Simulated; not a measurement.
An input:

```yaml
crystal:
  lattice:
    - [0.0, 2.8246276476, 2.8246276476]
    - [2.8246276476, 0.0, 2.8246276476]
    - [2.8246276476, 2.8246276476, 0.0]
  atoms:
    - { symbol: Pt, position: [0.125, 0.125, 0.125] }
    - { symbol: Pt, position: [0.875, 0.875, 0.875] }
hamiltonian:
  xc: lda
  pseudopotentials:
    kind: paw
    paw:
      Pt: "pseudopotentials/Pt.paw"
basis:
  ecutwfc: 420
  fft_grid_basis: typed
kpoints:
  mp_grid: { grid: [16, 16, 16], shift: [0, 0, 0] }
magnetization:
  spin_polarized: false
scf:
  occupations: { method: fermi_dirac, width: 0.1 }
```

Terminal output

```
Warning: the record states the generating functional pbe (its physics header spells it `PBE`), which answers neither for hamiltonian.xc's functional nor for the lda family's — results may be inconsistent (PPs are generated against a specific XC)
Engine: dft, x86_64-unknown-linux-gnu
Pseudopotentials: kind: paw
Pseudopotential: Pt, paw, valence charge 18, recommended cutoff 420 eV (normal) 
Functional definition: SPW92
  exchange = slater_x
  correlation = pw_c
Crystal: 2 atoms, lattice volume = 45.073 Å³
Basis set: ecut = 420 eV, 893 PW (Γ)
Bands: 22, of which v1, the nominal top of the filled ones, is band 18 counted from 1 (17 counted from 0)
Symmetry: 48 space group operations
Space group: Fd-3m (ITA 227), of the structure as read, at distance tolerance 3.6e-5 Å
k-points: 145 of 4096
Non-local potential: Pt, projectors of the file, l = 0: 3, l = 1: 2, l = 2: 2, l = 3: 1
PAW form: soft (Blöchl's): semilocal exchange-correlation on the pseudo side does not see the compensation charge
PAW frozen core: Pt, regenerated for the run's functional, and the local potential with it (the file was generated under x = pbe(κ = 0.804, μ = 0.2195149727645171), c = pbe(β = 0.06672455060314922))
PAW one-centre angular grid: Pt, 590 points (default); XC on 64 Gauss nodes
Initial density: superposition of atomic densities (neutral atoms: chi_scale 0, normalization atom), corrected by the library's trained network
Initial wavefunctions: pseudopotential atomic-orbital guess
Functional: x = slater, c = lda
SCF iter   1: F=—  HF=-24487.420299 eV  |F-HF|=—  |Δ(HF+E_count)|=         —  Δρ=9.75e-3  dr2=3.03e-2  ethr=1.77e-3  ⟨swp⟩=5.2  Hψ=13339  notcnv=0
SCF iter   2: F=—  HF=-24487.414603 eV  |F-HF|=—  |Δ(HF+E_count)|=   5.70e-3  Δρ=4.12e-3  dr2=6.20e-3  ethr=8.42e-5  ⟨swp⟩=2.0  Hψ=6205  notcnv=0
SCF iter   3: F=—  HF=-24487.412971 eV  |F-HF|=—  |Δ(HF+E_count)|=   1.63e-3  Δρ=8.44e-4  dr2=3.21e-4  ethr=1.72e-5  ⟨swp⟩=2.1  Hψ=5254  notcnv=0
SCF iter   4: F=—  HF=-24487.412870 eV  |F-HF|=—  |Δ(HF+E_count)|=   1.01e-4  Δρ=1.14e-4  dr2=8.46e-6  ethr=8.91e-7  ⟨swp⟩=2.1  Hψ=4839  notcnv=0
SCF iter   5: F=—  HF=-24487.412872 eV  |F-HF|=—  |Δ(HF+E_count)|=   2.39e-6  Δρ=1.80e-5  dr2=1.51e-7  ethr=2.35e-8  ⟨swp⟩=2.0  Hψ=4470  notcnv=0
SCF iter   6: F=-24487.412872 eV  HF=-24487.412872 eV  |F-HF|=7.28e-12  |Δ(HF+E_count)|=   2.13e-8  Δρ=1.10e-6  dr2=2.03e-10  ethr=2.78e-10  ⟨swp⟩=2.0  Hψ=6443  notcnv=0
SCF 1 converged in 6 iterations: F = -24487.412872 eV  dr2 = 2.03e-10
SCF converged after 6 iterations
Free energy (F): -24487.412872 eV
Harris-Foulkes:  -24487.412872 eV  (|F-HF|=7.28e-12)
Internal energy: -24487.271554 eV  (E = F + TS)
E sigma→0 (E₀):  -24487.342213 eV
Entropy (-TS):   -0.141318 eV (-70.659 meV/atom)
Fermi energy:    13.611351 eV
--- Per-component energies (eV) ---
  E_band       = -609.326463
  E_kinetic    = 1275.085462
  E_local      = -4605.033694  (includes V_loc(G=0)·N_el)
  E_nonlocal   = 414.919920
  E_hartree    = 1750.146038
  E_xc         = -518.047460
  E_vxc        = -601.854904  (∫ρ·V_xc dr)
  E_paw        = -18356.537294  (= ΣΔE_a)
  E_vpaw       = -592.735396  (= ΣTr[D̂ρ^β])
  E_aug_tail   = 0.000336  (compensation charges beyond the density's cutoff)
  E_ewald      = -4448.732600
  E_core_change = 0.927739  (= ΣΔE_core)
  E_smearing   = -0.141318  (= −TS)
  E_closure    = -0.000000  (closes the sum)
  Σ components = -24487.412872   (vs F -24487.412872, Δ=0.00e0)
```

Cost: the run behind this (2 atoms in its input) took 2.9 s (wall time) on 2 threads (processor not recorded). The program was a development build.
